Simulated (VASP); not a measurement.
Here is a VASP 6.6.1 calculation.

Contents of INCAR:

```
SYSTEM = TiSi
PREC = Accurate
ENCUT = 520
EDIFF = 1E-6
ISMEAR = 0
SIGMA = 0.1
LREAL = .FALSE.
LASPH = .TRUE.
NELM = 120
ALGO = Normal
ISIF = 3
LWAVE = .FALSE.
LCHARG = .FALSE.
GGA = PE
IBRION = 2
NSW = 90
EDIFFG = -0.01
KPAR = 8
```

The input KPOINTS:

```
regular mesh
0
G
  12 12 12
  0 0 0
```

POSCAR

```
TiSi
1.0
   -1.7790000000      1.7790000000      9.4080000000
    1.7790000000     -1.7790000000      9.4080000000
    1.7790000000      1.7790000000     -9.4080000000
Ti Si
4 4
Direct
    0.9474383500      0.4474383500      0.5000000000
    0.8025616500      0.8025616500      0.0000000000
    0.5525616500      0.0525616500      0.5000000000
    0.1974383500      0.1974383500      0.0000000000
    0.0834396300      0.5834396300      0.5000000000
    0.6665603700      0.6665603700      0.0000000000
    0.4165603700      0.9165603700      0.5000000000
    0.3334396300      0.3334396300      0.0000000000
```

Potentials or basis: VASP PAW PBE potentials, release 64 (Ti_sv, Si).

The run is started by

```sh
$ cat potpaw_PBE.64/Ti_sv/POTCAR potpaw_PBE.64/Si/POTCAR > POTCAR
$ mpirun -np 8 vasp_std > vasp.out
```

Problem. Predict the relaxed cell.

Solution. a = 9.739 Å, b = 9.739 Å, c = 9.739 Å, α = 158.89°, β = 158.89°, γ = 30.02°.

Problem. Estimate the band gap on the k mesh.

Solution. None (metal or under the smearing width).

Problem. What does it give for the space group after relaxing (to 0.05 Å)?

Solution. I4_1/amd (No. 141).

Problem. Predict the relaxed volume.

Solution. 14.96 Å³/atom.

Forces in eV/Å, atoms in the order of the input:
```
Ti   0.000  0.000 -0.001
Ti   0.000  0.000  0.001
Ti   0.000  0.000  0.001
Ti   0.000  0.000 -0.001
Si   0.000  0.000  0.005
Si   0.000  0.000 -0.005
Si   0.000  0.000 -0.005
Si   0.000  0.000  0.005
```

The PBE cell relaxation behind this (8 atoms in its input) needed 23 min of wall time on 8 MPI ranks of Intel Xeon 6975P-C (Granite Rapids). The host was shared with other jobs.
